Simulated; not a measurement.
**(110) slab of zincblende BP, 14.4 Å thick as cut, bare faces**

PAW, plane waves, no spin–orbit coupling unless named; atoms relaxed with PBEsol, the curve by HSE06. The curve holds the local part of the PAW potentials, so its shape inside matter depends on the files.

```
B P
1.0
     2.26010   -2.26010    0.00000
     0.00000    0.00000    4.52019
   -19.36281  -19.36281    0.00000
B P
10 10
Direct
  0.00043 0.00427 0.70494
  0.00064 0.00556 0.47122
  0.00047 0.94742 0.25052
  0.00056 0.00581 0.58795
  0.00056 0.00363 0.35481
  0.50050 0.50368 0.64595
  0.50060 0.50569 0.41282
  0.50036 0.44742 0.75026
  0.50061 0.50559 0.52955
  0.50042 0.50426 0.29584
  0.00050 0.25471 0.64659
  0.00057 0.25600 0.41288
  0.00036 0.23967 0.76785
  0.00060 0.25576 0.52957
  0.00046 0.26086 0.29604
  0.50055 0.75611 0.58789
  0.50056 0.75466 0.35419
  0.50045 0.76088 0.70473
  0.50063 0.75577 0.47119
  0.50044 0.73967 0.23292
```

Planar mean of the electrostatic potential energy along the normal, from the vacuum level:

```csv
z (Å),v (eV)
0.00,0.00
0.29,0.00
0.71,0.00
1.00,0.00
1.28,0.00
1.71,0.00
2.00,0.00
2.42,0.00
2.71,0.00
3.00,0.00
3.42,-0.01
3.71,-0.01
3.99,-0.03
4.42,-0.12
4.71,-0.27
4.99,-0.62
5.42,-2.11
5.70,-4.76
5.99,-9.06
6.42,-14.18
6.70,-14.84
7.13,-10.63
7.42,-9.65
7.70,-13.42
8.13,-17.47
8.41,-14.75
8.70,-9.87
9.13,-10.13
9.41,-15.02
9.70,-17.47
10.13,-12.83
10.41,-8.62
10.70,-9.65
11.12,-16.51
11.41,-17.15
11.84,-10.84
12.12,-8.34
12.41,-11.48
12.84,-17.36
13.12,-16.10
13.41,-11.33
13.83,-8.99
14.12,-13.53
14.40,-17.21
14.83,-14.42
15.12,-9.57
15.40,-8.74
15.83,-15.41
16.12,-17.47
16.54,-12.36
16.83,-8.47
17.11,-9.99
17.54,-16.76
17.83,-16.97
18.11,-12.94
18.54,-8.40
18.83,-11.85
19.11,-16.42
19.54,-15.95
19.82,-11.39
20.11,-9.52
20.54,-13.60
20.82,-15.01
21.25,-11.33
21.54,-7.18
21.82,-3.36
22.25,-1.00
22.53,-0.43
22.82,-0.19
23.25,-0.05
23.53,-0.02
23.82,-0.01
24.25,0.00
24.53,0.00
24.82,0.00
25.24,0.00
25.53,0.00
25.96,0.00
26.24,0.00
26.53,0.00
26.96,0.00
27.24,0.00
```

Task: How far below the vacuum level do the top filled and the lowest empty level lie, by each functional?

Result: PBEsol: 5.48 and 5.21 eV (gap 0.27 eV, a 6×4×1 mesh); HSE06: 5.99 and 4.86 eV (gap 1.13 eV, a 4×3×1 mesh). Either level can be a surface state and not a band edge of the crystal.

Wall time of the runs: PBEsol single point (2 atoms), 2 s on one NVIDIA GB300 GPU, with 8 threads; PBEsol relaxation (20 atoms), 4.4 s on one NVIDIA GB200 GPU, with 8 threads; HSE06 single point (2 runs, 2 to 20 atoms), 6.4 to 54 s each on one NVIDIA GB200 or GB300 GPU, with 8 threads. They ran on one NVIDIA GB200 or GB300 GPU, with 8 threads of Arm Neoverse V2. This isn't a like-for-like benchmark. The hosts were shared with other jobs. The program was a development build.
